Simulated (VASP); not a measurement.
Write the native input for VASP 6.6.1 that does the following.

```yaml
Task: band structure
Functional: PBEsol
Potentials_or_basis: VASP PAW PBE potentials, release 64 (In_d, Ga_d, As)
Cutoff: 520 eV
k_mesh: 9 × 9 × 9
Occupations: gaussian, width 0.02 eV
Spin: no spin polarisation
Further_INCAR_settings: ALGO = Normal; EDIFF = 1e-06; NBANDS = 26
```

The system is InGaAs2.

```xyz
4
Lattice="0.0000 -2.9388 -2.9388 -2.9388 0.0000 -2.9388 2.9492 2.9492 -5.8881" Properties=species:S:1:pos:R:3 pbc="T T T"
In    0.0131    0.0131   -5.8908
Ga    2.9485    2.9485   -5.8873
As   -1.5273   -1.5273   -7.2892
As    1.5331    1.5331   -7.4108
```

The cell comes from a database or a generator and needn't be the stable form of this composition.

One way to write it, as run:

POSCAR

```
InGaAs2                                 
1.0
    0.0000000000     -2.9388372662     -2.9388372662
   -2.9388372662      0.0000000000     -2.9388372662
    2.9492481152      2.9492481152     -5.8880853715
  In              Ga              As            
     1     1     2
Direct
     0.4993288339048327    0.4993288339048327    0.5020134982855147
     0.0000631295374393    0.0000631295374393    0.9998106113876699
     0.8802419810460499    0.8802419810460499    0.3592740568619918
     0.3703660555116780    0.3703660555116780    0.8889018334648237
```

INCAR.step1

```
SYSTEM = InGaAs2
PREC = Accurate ; ENCUT = 520
EDIFF = 1E-6 ; ISMEAR = 0
SIGMA = 0.02 ; LREAL = .FALSE.
LASPH = .TRUE. ; NELM = 100
ALGO = Normal ; ISIF = 2
LWAVE = .FALSE. ; LCHARG = .TRUE.
GGA = PS ; NBANDS = 26
KPAR = 4
```

KPOINTS.step1

```
Automatic mesh
0
G
  9 9 9
  0 0 0
```

INCAR.step2

```
SYSTEM = InGaAs2
PREC = Accurate ; ENCUT = 520
EDIFF = 1E-6 ; ISMEAR = 0
SIGMA = 0.05 ; LREAL = .FALSE.
LASPH = .TRUE. ; NELM = 100
ALGO = Normal ; ISIF = 2
LWAVE = .FALSE. ; LCHARG = .FALSE.
GGA = PS ; NBANDS = 26
ICHARG = 11 ; KPAR = 4
```

KPOINTS.step2

```
path GLB1,BZGX,QFP1Z,LP
20
line-mode
reciprocal
 0.0000000000  0.0000000000  0.0000000000  G
 0.0000000000 -0.5000000000  0.0000000000  L

 0.0000000000 -0.5000000000  0.0000000000  L
 0.3750000001 -0.3125000000  0.1875000000  B1

 0.3125000000 -0.3125000000  0.5000000000  B
 0.0000000000  0.0000000000  0.5000000000  Z

 0.0000000000  0.0000000000  0.5000000000  Z
 0.0000000000  0.0000000000  0.0000000000  G

 0.0000000000  0.0000000000  0.0000000000  G
 0.3437500000 -0.3437500000  0.0000000000  X

 0.3437500000 -0.3125000000  0.3437500000  Q
 0.5000000000  0.0000000000  0.5000000000  F

 0.5000000000  0.0000000000  0.5000000000  F
 0.4687499999  0.0000000000  0.6562500000  P1

 0.4687499999  0.0000000000  0.6562500000  P1
 0.0000000000  0.0000000000  0.5000000000  Z

 0.0000000000 -0.5000000000  0.0000000000  L
 0.0000000000 -0.4687499999  0.3437500000  P
```

Potentials or basis: VASP PAW PBE potentials, release 64 (In_d, Ga_d, As).

Command:

```console
$ cat potpaw_PBE.64/In_d/POTCAR potpaw_PBE.64/Ga_d/POTCAR potpaw_PBE.64/As/POTCAR > POTCAR
$ cp INCAR.step1 INCAR
$ cp KPOINTS.step1 KPOINTS
$ mpirun -np 4 vasp_std > vasp.out
$ cp INCAR.step2 INCAR
$ cp KPOINTS.step2 KPOINTS
$ mpirun -np 4 vasp_std > vasp.out
```

Results of the run:

```
Band gap along the path : none (metal or under the smearing width)
```

Caveat: the log is that of the step along the path at fixed density, whose energy, stress, charges and moments have no meaning; spin-orbit coupling is left out, which moves the levels of the heavy elements.

Wall time 53 s on 4 MPI ranks on Intel(R) Xeon(R) 6975P-C (Granite Rapids), on a shared host, peak memory 0.58 GiB a rank.
